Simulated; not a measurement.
# Run on PrN

System: PrN (rock salt type), 2 atoms in the cell.

Input (lattice in Å, positions in fractions of it; a bare `kind: paw` takes the build's default datasets)
```yaml
crystal:
  lattice:
    - [0, 2.5825, 2.5825]
    - [2.5825, 0, 2.5825]
    - [2.5825, 2.5825, 0]
  atoms:
    - { symbol: Pr, position: [0, 0, 0] }
    - { symbol: "N", position: [0.5, 0.5, 0.5] }
kpoints:
  mp_grid: { grid: [8, 8, 8] }
hamiltonian:
  xc: pbe
  pseudopotentials:
    kind: paw
    paw:
      "N": "pseudopotentials/pbe/paw/dft_paw_generated_hard_1/N.paw"
      Pr: "pseudopotentials/pbe/paw/dft_paw_generated_hard_1/Pr.paw"
scf:
  occupations: { method: fermi_dirac, width: 0.1 }
  convergence: { dr2_threshold: "1e-10 eV" }
  max_iter: 300
output:
  forces: true
  stress: true
  eigenvalues: true
```

Computed with PBE, plane waves, PAW datasets (generated hard set) (development build).

Output, in brief

```yaml
Plane-wave_cutoff_used: 700 eV
Pressure: -11.50 GPa
Smearing_term_TS: 168.5 meV/atom
Valence_electrons: 28
Irreducible_k-points: 29
CPU_time: of the order of 6 core-seconds on a shared host
```

Stress tensor in GPa, compression positive:
```
-11.50   0.00   0.00
  0.00 -11.50   0.00
  0.00   0.00 -11.50
```

The stress includes the program's correction for the finite plane-wave basis.

The k-mesh is modest, so these values aren't fully converged in k. The open f shell is treated without spin here, so this is a model state and not the ground state.
